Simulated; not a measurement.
In TiFe (CsCl type) the Ti atom of the primitive cell, with all its periodic images, is moved by 0.02 Å along x.

```yaml
crystal:
  lattice:
    - [2.95000, 0.00000, 0.00000]
    - [0.00000, 2.95000, 0.00000]
    - [0.00000, 0.00000, 2.95000]
  atoms:
    - { symbol: Ti, position: [0.00678, 0.00000, 0.00000] }
    - { symbol: Fe, position: [0.50000, 0.50000, 0.50000] }
```
Lattice in Å, positions in fractions of it.

These are results of PBE, plane waves, PAW datasets (generated hard set), not measurements.

Cutoff 700 eV; k-mesh 8×8×8 Γ-centred; Fermi–Dirac smearing of 0.1 eV; no spin polarisation.

**Question.** What force results, and what does it mean for the zone-centre vibration?

**Answer.** The force on it along the displacement is -0.1112 eV/Å, a force constant of 5.56 eV/Å². With the reduced mass of 25.77 u the zone-centre optical mode lies at 242 cm⁻¹ (7.26 THz) in this finite-step estimate.

```tsv
atom	Fx (eV/Å)	Fy (eV/Å)	Fz (eV/Å)
Ti1	-0.1112	0.0000	0.0000
Fe2	0.1112	0.0000	0.0000
```

The k-mesh is modest, so these values aren't fully converged in k.
